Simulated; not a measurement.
Relaxing SnI2 in the fluorite type

First guess:

```xyz
3
Lattice="0.0000 3.2793 3.2793 3.2793 0.0000 3.2793 3.2793 3.2793 0.0000" Properties=species:S:1:pos:R:3 pbc="T T T"
Sn    0.0000    0.0000    0.0000
I     1.6396    1.6396    1.6396
I     4.9189    4.9189    4.9189
```

These are results of DFT, PBE, PAW with the program's default frozen-core files, scalar-relativistic, not measurements.

Cell and atoms relax within the symmetry of the start on a 11×11×11 k mesh with 0.03 eV Fermi–Dirac smearing.

The start is built from a prototype, known or not as a phase of this compound; the cutoff is 420 eV.

Spin–orbit coupling is left out, though it moves levels of the heavy atoms by tenths of an eV or more.

Problem. What is the pressure of the first guess?

Solution. 45.8 GPa.

Problem. What does it relax to?

Solution. a = 7.862 Å, b = 7.862 Å, c = 7.862 Å, α = 90.00°, β = 90.00°, γ = 90.00° (conventional cell), 40.50 Å³ per atom:
```cif
data_structure
_symmetry_space_group_name_H-M 'Fm-3m'
_symmetry_Int_Tables_number 225
_cell_length_a 7.8619
_cell_length_b 7.8619
_cell_length_c 7.8619
_cell_angle_alpha 90.000
_cell_angle_beta 90.000
_cell_angle_gamma 90.000
_cell_volume 485.94
loop_
_atom_site_label
_atom_site_type_symbol
_atom_site_symmetry_multiplicity
_atom_site_Wyckoff_symbol
_atom_site_fract_x
_atom_site_fract_y
_atom_site_fract_z
_atom_site_occupancy
Sn1 Sn 4 a 0.00000 0.00000 0.00000 1
I1 I 8 c 0.25000 0.75000 0.75000 1
```

Problem. How much energy does the relaxation release?

Solution. 1511 meV/atom.

The run behind this (3 atoms in its input) took 75 s of wall time on one thread (processor not recorded). The program was a development build.
